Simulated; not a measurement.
# Cu2Se: the cell at several levels of theory

One table from this session's results is given with a row withheld; the runs are named, their logs left out.

The runs shown are made with an electronic-structure code. PAW datasets, plane waves, zero pressure. The cell comes from a prototype generator: it can be a known phase or a hypothetical one. Spin polarisation is off.

## The cell

It is cubic, Fm-3m (No. 225); a = 5.912 Å in the conventional setting, 17.22 Å³ an atom. Around Se lie 8 Cu at 2.56 Å; around Cu lie 4 Se at 2.56 Å.

Structure file:

Space group Fm-3m (No. 225). a = 5.912 Å, b = 5.912 Å, c = 5.912 Å, α = 90.00°, β = 90.00°, γ = 90.00°
```
atom  site  symmetry       x       y       z
  Se    4a      m-3m  0.0000  0.0000  0.0000
  Cu    8c      -43m  0.2500  0.7500  0.7500
```

Set-up of the first run:

File input.yaml:

```yaml
crystal:
  lattice:
    - [0.0, 2.9559871902, 2.9559871902]
    - [2.9559871902, 0.0, 2.9559871902]
    - [2.9559871902, 2.9559871902, 0.0]
  atoms:
    - { symbol: Se, position: [0.0, 0.0, 0.0] }
    - { symbol: Cu, position: [0.25, 0.25, 0.25] }
    - { symbol: Cu, position: [0.75, 0.75, 0.75] }
kpoints:
  mp_grid: { grid: [6, 6, 6] }
hamiltonian:
  xc: pbe
scf:
  occupations: { method: fermi_dirac, width: 0.02 }
relax:
  f_tol: 0.005
  cell: {}
```

The run is started by

```console
$ dft run input.yaml --threads 2 --pin off --max-ram 2211MiB --backend cpu --events-out ev --progress --plain --runs-dir out
```

Steps of the session up to this table: PBE: cell and atoms; Relaxing with r2SCAN; Relaxing with PBEsol; Relaxing with LDA; HSE06: cell and atoms.

One table of the session follows, with a row left open; its other results are not shown here.

| level | a (Å) | volume (Å³/atom) |
| --- | --- | --- |
| PBE | ? | ? |
| r2SCAN | 5.775 | 16.050 |
| PBEsol | 5.718 | 15.580 |
| LDA | 5.652 | 15.046 |
| HSE06 | 5.832 | 16.534 |

**Question.** Estimate the row for PBE.

The run gave: a (Å): 5.835; volume (Å³/atom): 16.555. In the column «a (Å)» it is the highest.

What this shows: From the start to the first minimum the volume moved by -3.9 %. The volume runs from LDA (least) to PBE (most), a spread of 10.0 %, or 3.2 % in length if all axes shared it alike. The meshes differ: PBE 6×6×6, r2SCAN 8×8×8, PBEsol 8×8×8, LDA 8×8×8, HSE06 6×6×6.

To keep in mind: Warnings in the runs' records: filled band counts differ across k points.

Wall times with 3 atoms in the input: PBE relaxation, 3.9 s; LDA relaxation, 6.1 s; PBEsol relaxation, 6.3 s; r2SCAN relaxation, 12 s; HSE06 relaxation, 2.6 min. They ran on 2 threads of Arm Neoverse V1. Each time covers all that its run computed. The hosts were shared, so the times are rough. The program was a development build.
